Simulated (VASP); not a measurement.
**Input and output of a VASP r²SCAN single-point calculation on SnS (rocksalt)**

INCAR

```
ISMEAR = -1
LREAL = .FALSE.
NELM = 120
ALGO = Normal
IBRION = -1
NSW = 0
LCHARG = .TRUE.
PREC = Accurate
METAGGA = R2SCAN
ISIF = 2
EDIFF = 1E-7
ENCUT = 520
LELF = .TRUE.
LASPH = .TRUE.
SIGMA = 0.02
LWAVE = .FALSE.
NBANDS = 17
```

KPOINTS

```
KPOINTS created by Atomic Simulation Environment
0
Gamma
8 8 8
0 0 0
```

KPOINTS_OPT

```
special points
8
Reciprocal
0.0000000000 0.0000000000 0.0000000000 1
0.5000000000 0.0000000000 0.5000000000 1
0.6250000000 0.2500000000 0.6250000000 1
0.3750000000 0.3750000000 0.7500000000 1
0.5000000000 0.5000000000 0.5000000000 1
0.5000000000 0.2500000000 0.7500000000 1
0.5000000000 0.4750000000 0.5250000000 1
-0.0624190000 -0.0313310000 0.4688310000 1
```

POSCAR

```
Sn S
 1.0000000000000000
    -0.0000000000000000    2.9035652203523230    2.9035652203523230
     2.9035652203523230    0.0000000000000000    2.9035652203523230
     2.9035652203523230    2.9035652203523230   -0.0000000000000000
 Sn  S
   1   1
Cartesian
  0.0000000000000000  0.0000000000000000  0.0000000000000000
  2.9035652203523230  2.9035652203523230  2.9035652203523230
```

VASP ran with the recommended PBE PAW datasets (20 valence electrons in the cell).

Command

```
mpirun -np 1 vasp_std
```

OSZICAR

```
N       E                     dE             d eps       ncg     rms          rms(c)
DAV:   1     0.108820140856E+03    0.10882E+03   -0.99158E+03   995   0.150E+03
DAV:   2    -0.234857348206E+02   -0.13231E+03   -0.12808E+03  1050   0.366E+02
DAV:   3    -0.369657573026E+02   -0.13480E+02   -0.13379E+02  1204   0.992E+01
DAV:   4    -0.373287082783E+02   -0.36295E+00   -0.36270E+00  1286   0.172E+01
DAV:   5    -0.373398966452E+02   -0.11188E-01   -0.11188E-01  1420   0.286E+00    0.611E+00
DAV:   6    -0.335201082296E+02    0.38198E+01   -0.12206E+00  1156   0.143E+01    0.462E+00
DAV:   7    -0.335270625743E+02   -0.69543E-02   -0.18547E-01  1177   0.272E+00    0.213E+00
DAV:   8    -0.335346679609E+02   -0.76054E-02   -0.14611E-02  1260   0.127E+00    0.487E-01
DAV:   9    -0.335356954021E+02   -0.10274E-02   -0.23933E-03  1159   0.395E-01    0.158E-01
DAV:  10    -0.335357751871E+02   -0.79785E-04   -0.28135E-04  1383   0.188E-01    0.526E-02
DAV:  11    -0.335358458011E+02   -0.70614E-04   -0.14018E-04  1188   0.911E-02    0.511E-02
DAV:  12    -0.335358379469E+02    0.78542E-05   -0.48518E-05  1272   0.973E-02    0.166E-02
DAV:  13    -0.335358383231E+02   -0.37617E-06   -0.15007E-06  1141   0.105E-02    0.588E-03
DAV:  14    -0.335358379250E+02    0.39811E-06   -0.28434E-07  1106   0.779E-03    0.201E-03
DAV:  15    -0.335358377917E+02    0.13322E-06   -0.10907E-07   633   0.431E-03    0.474E-04
DAV:  16    -0.335358378163E+02   -0.24560E-07   -0.11289E-08   535   0.117E-03
   1 F= -.33535838E+02 E0= -.33535838E+02  d E =-.232471E-07
       N       E                     dE             ncg
DAV:   1     0.842846646486E+03   -0.46441E+04      272
DAV:   2    -0.241909183625E+03   -0.10848E+04      304
DAV:   3    -0.344759046270E+03   -0.10285E+03      310
DAV:   4    -0.347603461625E+03   -0.28444E+01      351
DAV:   5    -0.347697408030E+03   -0.93946E-01      415
DAV:   6    -0.347699223181E+03   -0.18152E-02      367
DAV:   7    -0.347699287187E+03   -0.64006E-04      415
DAV:   8    -0.347699287584E+03   -0.39713E-06      350
DAV:   9    -0.347699287590E+03   -0.58822E-08      294
```

From OUTCAR

```
k-points           NKPTS =     29   k-points in BZ     NKDIM =     29   number of bands    NBANDS=     17

   NELECT =      20.0000    total number of electrons

   dimension x,y,z NGX =    32 NGY =   32 NGZ =   32
   dimension x,y,z NGXF=    64 NGYF=   64 NGZF=   64

  energy-cutoff  :      520.00
  volume of cell :       48.96
      direct lattice vectors                 reciprocal lattice vectors
     0.000000000  2.903565220  2.903565220    -0.172202090  0.172202090  0.172202090
     2.903565220  0.000000000  2.903565220     0.172202090 -0.172202090  0.172202090
     2.903565220  2.903565220  0.000000000     0.172202090  0.172202090 -0.172202090

 k-points in reciprocal lattice and weights: KPOINTS created by Atomic Simulation Env
   0.00000000  0.00000000  0.00000000       0.002
   0.12500000  0.00000000  0.00000000       0.016
   0.25000000  0.00000000  0.00000000       0.016
   0.37500000  0.00000000  0.00000000       0.016
   0.50000000  0.00000000  0.00000000       0.008
   0.12500000  0.12500000  0.00000000       0.012
   0.25000000  0.12500000  0.00000000       0.047
   0.37500000  0.12500000  0.00000000       0.047
   ...

 E-fermi :   6.9834

 k-point     1 :       0.0000    0.0000    0.0000
  band No.  band energies     occupation
      1     -15.8641      2.00000
      2     -15.8641      2.00000
      3     -15.8641      2.00000
      4     -15.8604      2.00000
      5     -15.8604      2.00000
      6      -8.1961      2.00000
      7       1.6949      2.00000
      8       3.6754      2.00000
      9       3.6754      2.00000
     10       3.6754      2.00000
     11      11.5928      0.00000
     12      11.5928      0.00000
     13      11.5928      0.00000
     14      12.8319      0.00000
     15      12.8319      0.00000
     16      12.8319      0.00000
     17      15.0522      0.00000

 k-point     2 :       0.1250    0.0000    0.0000
  band No.  band energies     occupation
      1     -15.8636      2.00000
      2     -15.8635      2.00000
      3     -15.8635      2.00000
      4     -15.8598      2.00000
      5     -15.8598      2.00000
      6      -8.0676      2.00000
      7       0.8476      2.00000
      8       3.6970      2.00000
      9       3.6970      2.00000
     10       4.4097      2.00000
     11      10.5041      0.00000
     12      10.6710      0.00000
     13      10.6710      0.00000
     14      13.0035      0.00000
     15      13.2499      0.00000
     16      13.2499      0.00000
     17      16.2576      0.00000

 k-point     3 :       0.2500    0.0000    0.0000
  band No.  band energies     occupation
      1     -15.8673      2.00000
      2     -15.8673      2.00000
      3     -15.8623      2.00000
      4     -15.8533      2.00000
      5     -15.8533      2.00000
      6      -7.7184      2.00000
      7      -0.4914      2.00000
      8       3.7650      2.00000
      9       3.7650      2.00000
     10       5.4343      2.00000
     11       9.0310      0.00000
     12       9.3564      0.00000
     13       9.3564      0.00000
     14      13.3351      0.00000
     15      14.2501      0.00000
     16      14.2501      0.00000
     17      18.6311      0.00000

 k-point     4 :       0.3750    0.0000    0.0000
  band No.  band energies     occupation
      1     -15.8715      2.00000
      2     -15.8715      2.00000
      3     -15.8611      2.00000
      4     -15.8464      2.00000
      5     -15.8463      2.00000
      6      -7.2881      2.00000
      7      -1.6025      2.00000
      8       3.8614      2.00000
      9       3.8614      2.00000
     10       6.2271      2.00000
     11       7.8837      0.00000
     12       8.4093      0.00000
     13       8.4093      0.00000
     14      14.3209      0.00000
     15      15.7492      0.00000
     16      15.7492      0.00000
     17      18.8946      0.00000

 k-point     5 :       0.5000    0.0000    0.0000
  band No.  band energies     occupation
      1     -15.8732      2.00000
      2     -15.8732      2.00000
      3     -15.8607      2.00000
      4     -15.8435      2.00000
      5     -15.8434      2.00000
      6      -7.0720      2.00000
      7      -2.0576      2.00000
      8       3.9124      2.00000
      9       3.9124      2.00000
     10       6.7268      1.99999
     11       7.2405      0.00001
     12       8.0621      0.00000
     13       8.0622      0.00000
     14      15.3431      0.00000
     15      17.0583      0.00000
     16      17.0583      0.00000
     17      17.5082      0.00000

 k-point     6 :       0.1250    0.1250    0.0000
  band No.  band energies     occupation
      1     -15.8656      2.00000
      2     -15.8648      2.00000
      3     -15.8603      2.00000
      4     -15.8603      2.00000
      5     -15.8587      2.00000
      6      -8.0243      2.00000
      7       0.7936      2.00000
      8       3.4412      2.00000
      9       3.4412      2.00000
     10       4.8957      2.00000
     11       9.3297      0.00000
     12      11.2725      0.00000
     13      11.2726      0.00000
     14      11.9428      0.00000
     15      14.0953      0.00000
     16      14.0954      0.00000
     17      15.2587      0.00000

 k-point     7 :       0.2500    0.1250    0.0000
  band No.  band energies     occupation
      1     -15.8702      2.00000
      2     -15.8652      2.00000
      3     -15.8616      2.00000
      4     -15.8557      2.00000
      5     -15.8523      2.00000
      6      -7.7469      2.00000
      7      -0.1157      2.00000
      8       3.2980      2.00000
      9       3.4165      2.00000
     10       5.4851      2.00000
     11       8.2806      0.00000
     12      10.4236      0.00000
     13      10.5933      0.00000
     14      12.1411      0.00000
     15      14.8261      0.00000
     16      14.9809      0.00000
     17      16.7869      0.00000

 k-point     8 :       0.3750    0.1250    0.0000
  band No.  band energies     occupation
      1     -15.8751      2.00000
      2     -15.8658      2.00000
      3     -15.8622      2.00000
      4     -15.8507      2.00000
      5     -15.8454      2.00000
      6      -7.3353      2.00000
      7      -1.1828      2.00000
      8       3.3386      2.00000
      9       3.3986      2.00000
     10       5.5840      2.00000
     11       7.9451      0.00000
     12       9.5272      0.00000
     13       9.6854      0.00000
     14      12.9320      0.00000
     15      15.8376      0.00000
     16      16.3288      0.00000
     17      18.9079      0.00000

 k-point     9 :       0.5000    0.1250    0.0000
  band No.  band energies     occupation
      1     -15.8768      2.00000
      2     -15.8693      2.00000
      3     -15.8594      2.00000
      4     -15.8470      2.00000
      5     -15.8429      2.00000
      6      -7.0271      2.00000
      7      -1.8398      2.00000
      8       3.1525      2.00000
      9       3.5601      2.00000
     10       5.7665      2.00000
     11       7.6972      0.00000
     12       8.6847      0.00000
     13       9.5521      0.00000
     14      14.3146      0.00000
     15      16.7684      0.00000
     16      17.2089      0.00000
     17      17.6169      0.00000

 k-point    10 :      -0.3750    0.1250    0.0000
  band No.  band energies     occupation
      1     -15.8743      2.00000
      2     -15.8703      2.00000
      3     -15.8592      2.00000
      4     -15.8463      2.00000
      5     -15.8459      2.00000
      6      -7.0999      2.00000
      7      -1.7131      2.00000
      8       2.8943      2.00000
      9       3.8553      2.00000
     10       6.2609      2.00000
     11       7.3524      0.00000
     12       8.3003      0.00000
     13       9.8732      0.00000
     14      14.6095      0.00000
     15      15.6134      0.00000
     16      16.9444      0.00000
     17      17.9115      0.00000

 k-point    11 :      -0.2500    0.1250    0.0000
  band No.  band energies     occupation
      1     -15.8693      2.00000
      2     -15.8682      2.00000
      3     -15.8612      2.00000
      4     -15.8535      2.00000
      5     -15.8485      2.00000
      6      -7.4795      2.00000
      7      -0.9098      2.00000
      8       2.8662      2.00000
      9       4.0213      2.00000
     10       6.1689      2.00000
     11       7.8006      0.00000
     12       8.5519      0.00000
     13      10.3335      0.00000
     14      13.7964      0.00000
     15      14.1536      0.00000
     16      16.2284      0.00000
     17      17.6476      0.00000

 ...

  Total       -0.0121922     -0.0121922     -0.0121922      0.0000000      0.0000000     -0.0000000
  in kB       -0.3989944     -0.3989944     -0.3989944      0.0000000      0.0000000     -0.0000000
  external PRESSURE =      -0.3989944 kB  Pullay stress =       0.0000000 kB

 POSITION                                       TOTAL-FORCE (eV/Angst)
 -----------------------------------------------------------------------------------
      0.00000      0.00000      0.00000        -0.000000      0.000000      0.000000
      2.90357      2.90357      2.90357         0.000000     -0.000000     -0.000000
 -----------------------------------------------------------------------------------
    total drift:                                0.000000     -0.000000     -0.000000

  FREE ENERGIE OF THE ION-ELECTRON SYSTEM (eV)
  ---------------------------------------------------
  free  energy   TOTEN  =       -33.5358378163 eV

  energy  without entropy=      -33.5358377930  energy(sigma->0) =      -33.53583780
```

```json
{"gap between bands v and c": "0.06 eV", "least direct gap": "0.06 eV", "pressure": "0.0 GPa"}
```

Band v is the last that the valence electrons fill when counted band by band, and c is the next.

The run took about 63 s on one core of a shared host (Intel Xeon Platinum 8488C) and held 0.19 GiB at most.
